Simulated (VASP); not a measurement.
The system is CuO.

```
Cu O
1.0
     2.55255    0.00000    0.00000
     0.00000    2.55255    0.00000
     0.00000    0.00000    2.55255
Cu O
1 1
Direct
  0.00000 0.00000 0.00000
  0.50000 0.50000 0.50000
```

Measurements of this composition are mostly on another form, of space group No. 15.

| Quantity | Value |
| --- | --- |
| Program | VASP 6.6.1 |
| Task | relaxation of cell and atoms |
| Functional | r2SCAN50 |
| Potentials or basis | VASP PAW PBE potentials, release 64 (Cu, O) |
| Cutoff | 600 eV |
| k mesh | 5 × 5 × 5 |
| Occupations | gaussian, width 0.05 eV |
| Spin | no spin polarisation |

At the start: pressure 6.0 GPa; volume 8.32 Å³/atom.

**Question.** Where does the relaxation end?

**Answer.** Over 3 steps the energy falls by 4.0 meV/atom and the volume is 8.54 Å³/atom (+2.7 %); space group Pm-3m (No. 221, to 0.05 Å).

Step by step:
| step | energy change (eV) | largest force (eV/Å) | pressure (GPa) | volume (Å³) |
| --- | --- | --- | --- | --- |
| 1 | 0.0000 | 0.0000 | 5.97 | 16.63 |
| 2 | -0.0042 | 0.0000 | -4.15 | 17.39 |
| 3 | -0.0080 | 0.0000 | 0.14 | 17.08 |

Final structure:
```
CELL_PARAMETERS angstrom
2.57510 0.00000 0.00000
0.00000 2.57510 0.00000
0.00000 0.00000 2.57510
ATOMIC_POSITIONS crystal
Cu 0.00000 0.00000 0.00000
O 0.50000 0.50000 0.50000
```

Caveat: the k mesh is coarse (spacing up to 0.49 Å⁻¹), so the values aren't converged, least of all with exact exchange; the PAW data sets were made with another functional, which shifts forces and pressure a little; an odd number of electrons without spin polarisation forces a metal; a magnetic or distorted state may lie lower; the run has no spin polarisation.

Time and hardware: the r2SCAN50 cell relaxation behind this (2 atoms in its input) took 7.2 min (wall time) on one MPI rank of Intel Xeon Platinum 8259CL (Skylake/Cascade Lake). Launch command: `mpirun -np 1 vasp_std > vasp.out`. The host was shared with other jobs.
